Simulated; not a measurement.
# How the functional changes LaAs (CsCl-type start)

The compound was started in one structure type and brought to zero pressure at each level (plane-wave PAW code unnamed, Gaussian smearing of 0.05 eV, scalar-relativistic unless SOC, spin–orbit coupling, is named).

The start came from a table of structure types; no claim is made that the compound takes it.

The cell at PBEsol (neighbours within 15 % of each site's shortest distance, so a longer bond may be listed from one end only): The structure is cubic, space group Pm-3m (No. 221). The conventional cell has a = 3.684 Å, b = 3.684 Å, c = 3.684 Å, α = 90.00°, β = 90.00°, γ = 90.00°. La (site symmetry m-3m) has 8 As at 3.19 Å as nearest neighbours. As (site symmetry m-3m) has 8 La at 3.19 Å as nearest neighbours.

| level | cutoff (eV) | k-mesh | final group | a (Å) | V (Å³/atom) | gap (eV) | B0 (GPa) | E_f (eV/atom) |
| --- | --- | --- | --- | --- | --- | --- | --- | --- |
| PBEsol‡ | 420 | 8×8×8 | Pm-3m | 3.684 | 25.01 | semimetal (overlap 0.6) | 74 | -1.22 |
| r²SCAN | 500 | 10×10×10 | Pm-3m | 3.743 | 26.22 | semimetal (overlap 0.5) | 71 | – |

Task: What does PBE (420 eV, 10×10×10 mesh) give?

Result: final group Pm-3m, a (Å) 3.744, V (Å³/atom) 26.24, gap (eV) semimetal (overlap 0.4), B0 (GPa) 66, E_f (eV/atom) -1.21.

Volumes against PBE: PBEsol −4.7 %, r²SCAN −0.1 %. PBEsol < PBE is the usual order of volumes: a stronger gradient correction lowers the energy of inhomogeneous, expanded densities and so lengthens the bonds (here 1.6 % in length from PBEsol to PBE, a third of the change in volume). The functionals agree on the formation energy within the error of about 0.01 to 0.02 eV/atom.

‡ The elastic check found it unstable, so the cell may be held only by its symmetry; for metals the mesh of that check is too coarse to be sure. No mark: no distortion tried lowers the energy by 0.5 meV/atom or more (2 in metals), or none was tried. Spin–orbit coupling is left out, which matters for the heaviest elements here. All functionals run on datasets generated with PBE. Semimetal marks a closed-shell electron count whose filled and empty bands touch or overlap (in eV, over the k-mesh); semilocal functionals overstate such overlaps, so the smaller ones may in fact be gaps. E_f is the formation energy from the elements run alike, at 0 K, without zero-point energy or dispersion between the molecules, chains or layers of the solid elements; it is good to about 0.01 eV/atom as a calculation.

All runs used the PAW datasets of the set soft_2.

Wall time of the runs with 2 atoms in the input, where recorded: PBEsol single point (5 runs), 1.1 to 3.8 s each on 4 threads (processor not recorded); PBE single point (8 runs), 1.4 to 8.8 s each on 2 threads of Arm Neoverse V2; r2SCAN single point (6 runs), 4.4 to 17 s each on 2 threads of Arm Neoverse V1. Launch command of the longest: `dft run input.yaml --threads 2 --pin off --max-ram 2662MiB --backend cpu --events-out ev --progress --plain --runs-dir out`. This isn't a like-for-like benchmark. Some hosts were shared, so the times are rough. The program was a development build.
